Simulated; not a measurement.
System: CeAl$_{3}$Pd$_{2}$ (parent space group No. 191, strained and rattled), 6 atoms in the cell.

Computed with a development build, PBE, all-electron LAPW, point nucleus.

k-mesh 3×3×3 Γ-centred; Fermi–Dirac smearing of 0.15 eV; no spin polarisation; no spin–orbit coupling.

```xyz
6
Lattice="-0.0740 -0.0159 4.1529 5.3175 -0.0362 -0.0952 -2.6901 4.5603 0.0299" Properties=species:S:1:pos:R:3:forces:R:3 pbc="T T T" pressure_GPa=12.84
Ce    0.3739    2.5938    1.7031    0.7741    0.5405    0.5963
Al    3.0897    2.5610    3.8556    0.2541    0.8276   -0.4129
Al    4.4373    0.2418    3.7909   -0.5712    0.2069   -0.0026
Al    1.7245    0.4877    3.8249   -0.2170   -0.9158    0.1644
Pd   -2.1964    4.1810    1.8481   -0.1148   -0.3514   -0.2527
Pd    3.1364    1.1081    1.7554   -0.1252   -0.3077   -0.0924
```

Forces are in eV/Å.

- Largest force: 1.117 eV/Å on Ce1

The k-mesh is coarse, so these values belong to this mesh and can lie far from the converged ones. The open f shell is treated without spin here, so this is a model state and not the ground state.
